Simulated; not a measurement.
# Two states of EuCl2

```
Eu Cl
1.0
     3.47276    3.47276    0.00000
    -3.47276    3.47276    0.00000
     0.00000    0.00000    6.94552
Eu Cl
2 4
Direct
  0.00000 0.00000 0.00000
  0.50000 0.50000 0.50000
  0.50000 0.00000 0.25000
  0.00000 0.50000 0.75000
  0.50000 0.00000 0.75000
  0.00000 0.50000 0.25000
```

Method: PBE; PAW, plane waves to 420 eV, 5×5×4 Γ-centred mesh, fermi-dirac occupations (width 0.1 eV), atoms fixed.

State A: Eu1 up, Eu2 down (collinear spin). State B: Eu1 up, Eu2 up (collinear spin).

Task: Compare the two self-consistent states.

Result: They are level within 1 meV an atom.

```
state  free energy (meV/atom)  largest moment in a small sphere (μB)  net moment (μB/cell)  gap on mesh (eV)  pressure (GPa)  largest force (eV/Å)
    A                     0.6                                   6.87                  0.00              1.22             0.7                  0.00
    B                     0.0                                   6.88                 14.00              1.11             0.7                  0.00
```

Origin: a known structure type with other elements, at an estimated volume, so it need not be a known compound. Caveats: an odd or shifted mesh can miss the band edges, so this level's true gap may be smaller; f shells without a U or exact exchange are poorly placed.

Of two timed runs behind this (inputs of 6 atoms), the shorter took 41 s of wall time and the longer 60 s, on one thread (processor not recorded). The program was a development build.
